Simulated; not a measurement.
# k/2H: the band gap up the ladder of functionals

An exercise on one series of results from a longer session: the logs are not shown, and one member is left open.

Program: an electronic-structure code. PAW datasets, plane waves. Spin-unpolarised throughout. Whether this structure exists isn't addressed.

**The system as given**

The cell was relaxed beforehand with r2SCAN+rVV10.

The symmetry is Pmm2 (No. 25, orthorhombic); conventional cell a = 3.304 Å, b = 13.105 Å, c = 5.724 Å, 20.65 Å³ an atom. Mo has 6 Se at 2.53 Å; Se has 1 W at 2.52 Å and 2 Mo at 2.53 Å; Se has 3 Mo at 2.53 Å; W has 6 Se at 2.52–2.53 Å.

As a file:

```cif
data_structure
_symmetry_space_group_name_H-M 'Pmm2'
_symmetry_Int_Tables_number 25
_cell_length_a 3.3041
_cell_length_b 13.1047
_cell_length_c 5.7239
_cell_angle_alpha 90.000
_cell_angle_beta 90.000
_cell_angle_gamma 90.000
_cell_volume 247.84
loop_
_atom_site_label
_atom_site_type_symbol
_atom_site_symmetry_multiplicity
_atom_site_Wyckoff_symbol
_atom_site_fract_x
_atom_site_fract_y
_atom_site_fract_z
_atom_site_occupancy
Mo1 Mo 1 d 0.50000 0.50000 0.83224 1
Mo2 Mo 1 a 0.00000 0.00000 0.66667 1
Se1 Se 2 g 0.00000 0.62684 0.66646 1
Se2 Se 2 h 0.50000 0.12647 0.83334 1
W1 W 1 b 0.00000 0.50000 0.33451 1
Mo3 Mo 1 c 0.50000 0.00000 0.16666 1
Se3 Se 2 h 0.50000 0.62656 0.16680 1
Se4 Se 2 g 0.00000 0.12648 0.33337 1
```

Set-up of the first run:

input.yaml reads:

```yaml
crystal:
  lattice:
    - [3.3040600493, 0.0, 0.0]
    - [0.0, 13.1047381306, 0.0]
    - [0.0, 0.0, 5.7238961624]
  atoms:
    - { symbol: Mo, position: [0.5, 0.5, 0.8322374897] }
    - { symbol: Mo, position: [0.0, 0.0, 0.6666707751] }
    - { symbol: Se, position: [0.0, 0.6268366113, 0.6664584335] }
    - { symbol: Se, position: [0.5, 0.1264736179, 0.8333373667] }
    - { symbol: Se, position: [0.0, 0.3731633887, 0.6664584335] }
    - { symbol: Se, position: [0.5, 0.8735263821, 0.8333373667] }
    - { symbol: W, position: [0.0, 0.5, 0.3345117393] }
    - { symbol: Mo, position: [0.5, 0.0, 0.1666586833] }
    - { symbol: Se, position: [0.5, 0.626561585, 0.1667986459] }
    - { symbol: Se, position: [0.0, 0.1264821614, 0.3333661953] }
    - { symbol: Se, position: [0.5, 0.373438415, 0.1667986459] }
    - { symbol: Se, position: [0.0, 0.8735178386, 0.3333661953] }
kpoints:
  mp_grid: { grid: [8, 2, 4] }
  band_path:
    path:
      - [[0.0, 0.0, 0.0], [0.5, 0.0, 0.0], [0.5, 0.5, 0.0], [0.0, 0.5, 0.0], [0.0, 0.0, 0.0], [0.0, 0.0, 0.5], [0.5, 0.0, 0.5], [0.5, 0.5, 0.5], [0.0, 0.5, 0.5], [0.0, 0.0, 0.5]]
      - [[0.5, 0.0, 0.0], [0.5, 0.0, 0.5]]
      - [[0.0, 0.5, 0.0], [0.0, 0.5, 0.5]]
      - [[0.5, 0.5, 0.0], [0.5, 0.5, 0.5]]
    npoints: 10
hamiltonian:
  xc: pbe
scf:
  occupations: { method: fermi_dirac, width: 0.02 }
  n_extra_bands: 7
output:
  forces: true
  stress: true
  eigenvalues: true
  write_density: true
  write_potential: true
  elf: true
  volumetric_format: npy
```

Among the steps run: Band structure with PBE; r2SCAN at the same geometry; HSE06; PBE+SOC at the same geometry; Single point with PBE0.

One table of the session follows, with a row left open; its other results are not shown here.

```
  level  gap (eV)
    PBE      0.90
 r2SCAN      1.02
  HSE06      1.40
PBE+SOC         ?
   PBE0      2.05
```

**Question.** Estimate the row for PBE+SOC.

**Answer.** gap (eV): 0.88. In the column «gap (eV)» it is the lowest.

Meshes: PBE 8×2×4, r2SCAN 8×2×4, HSE06 4×2×4, PBE+SOC 8×2×4, PBE0 4×2×4

In words: The gap runs from 0.88 eV (PBE+SOC) to 2.05 eV (PBE0). PBE reaches 65 % of the HSE06 value, and r2SCAN 73 %. PBE0 lies 0.65 eV above HSE06, which differs from it by screening the long-range exchange.

Limits of these values: Warnings in the runs' records: stress scf threshold loose, stress exchange threshold loose.

Cost: 5 timed runs behind this (inputs of 12 atoms) took 9.4 s to 4.4 min of wall time each (median 21 s), on one NVIDIA H100 GPU, with 2 threads of AMD EPYC 7R13 (Zen 3). Of these: PBE band structure, 9.4 s; r2SCAN single point, 21 s; HSE06 single point, 2.7 min; PBE0 single point, 4.4 min. The times give a sense of scale, and aren't a controlled comparison. The hosts were shared with other jobs. The program was a development build.
